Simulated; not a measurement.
# Stability of a relaxed cell of CuTe$_{2}$

Atoms and cell were relaxed at zero pressure (10.7 % in volume from the start). The relaxed cell:

```xyz
12
Lattice="6.6553 0.0000 0.0000 0.0000 6.6553 0.0000 0.0000 0.0000 6.6553" Properties=species:S:1:pos:R:3 pbc="T T T"
Te    2.5117    2.5117    2.5117
Te    0.8160    4.1436    5.8393
Te    5.8393    0.8160    4.1436
Te    4.1436    5.8393    0.8160
Te    4.1436    4.1436    4.1436
Te    5.8393    2.5117    0.8160
Te    0.8160    5.8393    2.5117
Te    2.5117    0.8160    5.8393
Cu    0.0000    0.0000    0.0000
Cu    3.3277    0.0000    3.3277
Cu    3.3277    3.3277    0.0000
Cu    0.0000    3.3277    3.3277
```

Space group Pa-3 (No. 205); conventional cell a = 6.655 Å, b = 6.655 Å, c = 6.655 Å, α = 90.00°, β = 90.00°, γ = 90.00°.

Computed with plane-wave PAW DFT: PBE, 420 eV cutoff, 5×5×5 Γ-centred mesh, fermi-dirac occupations of width 0.100 eV. Spin: none; no U, no spin-orbit coupling.

Problem. What is its formation energy?

Solution. 0.009 eV an atom at 0 K against the elements' lowest computed crystals and the free molecules of gases, with no empirical correction.

Problem. Does it lie on the convex hull?

Solution. Among the phases that we computed and relaxed alike, the lowest mixture with other formulas is 33 % Te + 67 % CuTe (shares of atoms). The cell lies 52 meV an atom above it, so it would gain by splitting into them.

The start was: a known structure type with other elements put in, at an estimated volume. An invented cell need not be a known compound.

Caveats: differences under 20 meV an atom lie within the error of meshes and cutoff; no moments were allowed, so a magnetic state may lie lower; the relaxation keeps the start's symmetry, so a distorted cell may lie lower; no spin-orbit coupling, which can move compounds of heavy elements by tens of meV.

Cost: the run behind this (12 atoms in its input) took 4.4 min (wall time) on 2 threads of Arm Neoverse N1, with a peak memory of 0.91 GiB. Command: `dft run input.yaml --threads 2 --pin off --max-ram 2560MiB --backend cpu --events-out ev --progress --plain --runs-dir out`. The host was shared with other jobs. The program was a development build.
